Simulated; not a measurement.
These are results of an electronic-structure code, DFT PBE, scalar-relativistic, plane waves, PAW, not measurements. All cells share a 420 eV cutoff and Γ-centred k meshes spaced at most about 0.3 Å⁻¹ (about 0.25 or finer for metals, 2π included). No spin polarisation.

Temperature and zero-point effects are left out.

Two relaxed structures of Sn3As:

A.

Space group Fm-3m (No. 225). a = 7.415 Å, b = 7.415 Å, c = 7.415 Å, α = 90.00°, β = 90.00°, γ = 90.00°
| atom | site | symmetry | x | y | z |
| --- | --- | --- | --- | --- | --- |
| Sn | 8c | -43m | 0.2500 | 0.2500 | 0.7500 |
| Sn | 4b | m-3m | 0.5000 | 0.0000 | 0.0000 |
| As | 4a | m-3m | 0.0000 | 0.0000 | 0.0000 |

B.

Space group Cmmm (No. 65). a = 4.884 Å, b = 12.719 Å, c = 3.755 Å, α = 90.00°, β = 90.00°, γ = 90.00°
```csv
atom,site,symmetry,x,y,z
Sn,4i,m2m,0.0000,0.3213,0.0000
Sn,2a,mmm,0.0000,0.0000,0.0000
As,2c,mmm,0.5000,0.0000,0.5000
```

Question: Which would you expect to be lower, and how large is the difference?

Answer: B is lower, by 18 meV/atom. A has the BiF3 (D0_3) type, space group Fm-3m (No. 225), 25.5 Å³/atom and no gap on its mesh; B has space group Cmmm (No. 65), 29.2 Å³/atom and no gap. Counting Sn atoms around As (those within 1.25 times the shortest such distance or 1.15 times the sum of covalent radii; a plus sign parts nearer from farther groups; the shortest distance is added where it is long for a bond), A has As 8+6 from 3.2 Å and B has As 8. The lower one is the more open, so pressure narrows the difference. Even the lower one lies +0.14 eV/atom against the reference forms of the elements (uncorrected), so neither is stable at this level. In A, Sn on a site of symmetry -43m is surrounded by 4 As at 3.21 Å, 4 Sn at 3.21 Å and 6 Sn at 3.71 Å; Sn on a site of symmetry m-3m has 8 Sn at 3.21 Å and 6 As at 3.71 Å; around As lie 8 Sn at 3.21 Å and 6 Sn at 3.71 Å. In B, Sn on a site of symmetry m2m has 2 As at 2.95 Å, 2 Sn at 3.04 Å and 2 Sn at 3.34 Å; Sn on a site of symmetry mmm has 4 As at 3.08 Å and 4 Sn at 3.34 Å; As has 8 Sn at 2.95–3.08 Å and 2 As at 3.76 Å. Both come from invented guesses. The lowest form computed isn't among them: it has space group R-3m (No. 166), 27.6 Å³/atom and lies 137 meV/atom below the best shown.

The k mesh leaves some 4 meV/atom of noise in the energy of each metallic cell. In Fm-3m, Cmmm an odd number of electrons in the primitive cell allows no gap without spin; a larger cell or a magnetic state could open one. Cells relaxed within their symmetry can be saddle points. Some types were kept out of the candidates beforehand, so the set may lack a known form.
